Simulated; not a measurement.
Method: DFT PBE, scalar-relativistic, plane waves, PAW. All cells share a 420 eV cutoff and Γ-centred k meshes spaced at most about 0.3 Å⁻¹ (about 0.25 or finer for metals, 2π included). No spin polarisation.

Each guess is relaxed in cell and atoms at zero pressure, on a coarse mesh first where it starts far from rest and then on a converged one. The steps can't lower the symmetry of the start, but it can rise. Energies are static (0 K, no zero-point motion).

Two unrelaxed guesses for ScAl₂As₃:

A.

```
CELL_PARAMETERS angstrom
5.67489 0.00000 0.00000
-2.83744 4.91460 0.00000
0.00000 0.00000 4.41381
ATOMIC_POSITIONS crystal
Sc 0.00000 0.00000 0.00000
Al 0.33333 0.66667 0.00000
Al 0.66667 0.33333 0.00000
As 0.50000 0.00000 0.50000
As 0.50000 0.50000 0.50000
As 0.00000 0.50000 0.50000
```

B.

```
CELL_PARAMETERS angstrom
4.09836 0.00000 0.00000
-2.04918 3.54928 0.00000
0.00000 0.00000 8.82483
ATOMIC_POSITIONS crystal
Sc 0.00000 0.00000 0.00000
Al 0.33333 0.66667 0.24229
Al 0.33333 0.66667 0.75771
As 0.00000 0.00000 0.50000
As 0.66667 0.33333 0.00000
As 0.66667 0.33333 0.50000
```

Question: Do they relax into the same structure? If not, which is lower?

Answer: No. B ends lower, by 228 meV/atom. A: P6/mmm at 20.5 Å³/atom → P6/mmm at 20.7 Å³/atom; B: P-6m2 at 21.4 Å³/atom → P-6m2 at 19.3 Å³/atom. Counting As atoms around Al and Sc (those within 1.25 times the shortest such distance or 1.15 times the sum of covalent radii; the shortest distance is added where it is long for a bond), the end of A has Sc 12 from 3.6 Å, Al 6 and the end of B has Sc 5, Al 9 from 3.1 Å. End of A. Conventional cell: a = 6.011 Å, c = 3.975 Å. Around Sc lie 6 Al at 3.47 Å, 12 As at 3.60 Å and 2 Sc at 3.98 Å; Al is surrounded by 6 As at 2.64 Å, 3 Sc at 3.47 Å and 3 Al at 3.47 Å; As has 4 Al at 2.64 Å, 4 As at 3.01 Å and 4 Sc at 3.60 Å. End of B. Conventional cell: a = 4.901 Å, c = 5.564 Å. Sc is surrounded by 5 As at 2.78–2.83 Å and 6 Al at 3.18 Å; Al is surrounded by 1 Al at 2.68 Å, 1 Al at 2.89 Å, 9 As at 3.13–3.18 Å and 3 Sc at 3.18 Å; around As on its first site lie 2 Sc at 2.78 Å, 3 As at 2.83 Å and 6 Al at 3.13 Å; 2 more sites not described.

Ends held by symmetry can be saddle points. Neither end is the lowest form computed: that has space group P3m1 (No. 156) and lies 0.54 eV/atom below the better end. Some types were kept out of the candidates beforehand, so the set may lack a known form.
